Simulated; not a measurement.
# Notes on YAs

```
CELL_PARAMETERS angstrom
0.00000 2.89631 2.89631
2.89631 0.00000 2.89631
2.89631 2.89631 0.00000
ATOMIC_POSITIONS crystal
As 0.00000 0.00000 0.00000
Y 0.50000 0.50000 0.50000
```

The numbers come from plane-wave PAW DFT: PBE, no spin polarisation, 420 eV, 10×10×10 Γ-centred k points, fermi-dirac occupations (width 0.0237 eV). Nothing was relaxed.

**Contacts.** As–Y at 2.90 Å: least valence density 0.24 e/Å³ and ELF 0.25 there. Both are smooth PAW fields, read partly inside the augmentation spheres.
**Forces.** The forces vanish by the symmetry of the sites.
**Electronic structure.** It is a metal, with about 0.17 states/eV a cell as the mean within 0.25 eV of the Fermi level, mostly Y d (50 %) and As p (47 %).
**Charges.** Bader charges in e: Y +1.71, As -1.71. In the mean Y gives up most and As takes most.
**Formation energy.** -1.57 eV an atom against the elements' usual phases (free molecules for gases, crystals otherwise, with no correction for O₂ or N₂), so it is bound against them; other compounds may still compete. Relaxing would lower it.

Origin: a known structure type with other elements, at an estimated volume, so it need not be a known compound.

The run behind this (2 atoms in its input) took 12 s of wall time on one thread (processor not recorded). The program was a development build.
